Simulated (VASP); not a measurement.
**BeTe in VASP 6.6.1, single-point calculation**

INCAR

```
LCHARG = .FALSE.
NBANDS = 11
ALGO = Normal
PREC = Accurate
LREAL = .FALSE.
ISIF = 2
ISMEAR = 1
NELM = 120
LASPH = .TRUE.
METAGGA = R2SCAN
EDIFF = 1E-7
LWAVE = .FALSE.
IBRION = -1
SIGMA = 0.3
NSW = 0
ENCUT = 520
```

KPOINTS

```
KPOINTS created by Atomic Simulation Environment
0
Gamma
8 8 8
0 0 0
```

POSCAR

```
Be Te
 1.0000000000000000
    -0.0812157754000000    2.8367923533999999    2.8367923533999999
     2.8367923533999999   -0.0812157754000000    2.8367923533999999
     2.8367923533999999    2.8367923533999999   -0.0812157754000000
 Be  Te
   1   1
Cartesian
 -0.0077512726149652 -0.0077512726149652 -0.0077512726149652
  1.4058435054649649  1.4058435054649647  1.4058435054649652
```

The recommended PBE PAW datasets give the neutral cell 8 valence electrons.

Command

```
mpirun -np 1 vasp_std
```

Task: Predict the outcome of this run.

Result: It converged. Results: gap between bands v and c on the k mesh 2.26 eV; least direct gap on the k mesh 3.60 eV; pressure -2.5 GPa. Band v is the last that the valence electrons fill when counted band by band, and c is the next.

OSZICAR

```
N       E                     dE             d eps       ncg     rms          rms(c)
DAV:   1    -0.417969553040E+01   -0.41797E+01   -0.33750E+03  1430   0.601E+02
DAV:   2    -0.305075138517E+02   -0.26328E+02   -0.25266E+02  1816   0.925E+01
DAV:   3    -0.317341751672E+02   -0.12267E+01   -0.12241E+01  1861   0.211E+01
DAV:   4    -0.317462908338E+02   -0.12116E-01   -0.12115E-01  1725   0.242E+00
DAV:   5    -0.317464921203E+02   -0.20129E-03   -0.20128E-03  1808   0.305E-01    0.423E+00
DAV:   6    -0.306397340506E+02    0.11068E+01   -0.15443E-01  1514   0.258E+00    0.306E+00
DAV:   7    -0.306505614670E+02   -0.10827E-01   -0.13563E-01  1648   0.215E+00    0.376E-01
DAV:   8    -0.306482989191E+02    0.22625E-02   -0.81294E-03  1688   0.437E-01    0.394E-01
DAV:   9    -0.306489392298E+02   -0.64031E-03   -0.79698E-04  1673   0.192E-01    0.143E-01
DAV:  10    -0.306489923589E+02   -0.53129E-04   -0.11376E-04  1758   0.636E-02    0.391E-02
DAV:  11    -0.306489961661E+02   -0.38072E-05   -0.14139E-05  1701   0.288E-02    0.148E-02
DAV:  12    -0.306489971082E+02   -0.94215E-06   -0.60576E-07  1608   0.644E-03    0.172E-03
DAV:  13    -0.306489971437E+02   -0.35475E-07   -0.29571E-07  1660   0.251E-03
   1 F= -.30648997E+02 E0= -.30649519E+02  d E =0.156557E-02
```

On sound settings r²SCAN gives a gap of 2.26 eV on its mesh and a pressure of -2.5 GPa for the intended cell.

The VASP run behind this (2 atoms in its input) needed 54 s of wall time on one MPI rank of Intel Xeon 6975P-C. The host was shared, so the time is rough.
